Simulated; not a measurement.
All numbers below come from an electronic-structure code, DFT PBE, scalar-relativistic, plane waves, PAW. All cells share a 420 eV cutoff and Γ-centred k meshes spaced at most about 0.3 Å⁻¹ (about 0.25 or finer for metals, 2π included). No spin polarisation.

Temperature and zero-point effects are left out.

Two forms of GaMo were relaxed alike.

A.

```
CELL_PARAMETERS angstrom
3.29944 0.00000 0.00000
0.00000 3.29944 0.00000
0.00000 0.00000 5.71538
ATOMIC_POSITIONS crystal
Ga 0.50000 0.00000 0.12203
Ga 0.00000 0.50000 0.87797
Mo 0.50000 0.00000 0.61645
Mo 0.00000 0.50000 0.38355
```

B.

```
CELL_PARAMETERS angstrom
1.42636 0.82351 4.44953
-1.42636 0.82351 4.44953
0.00000 -1.64702 4.44953
ATOMIC_POSITIONS crystal
Ga 0.50000 0.50000 0.50000
Mo 0.00000 0.00000 0.00000
```

Task: Which would you expect to be lower, and how large is the difference?

Result: A is lower, by 150 meV/atom. A has space group P4/nmm (No. 129), 15.6 Å³/atom and no gap on its mesh; B has the CuPt (L1_1) type, space group R-3m (No. 166), 15.7 Å³/atom and no gap. Counting all near atoms (those within 1.25 times the shortest distance at each site; a plus sign parts nearer from farther groups), A has Ga 10+4, Mo 10+4 and B has Ga 12, Mo 12. Both come from invented guesses.

Cells relaxed within their symmetry can be saddle points.
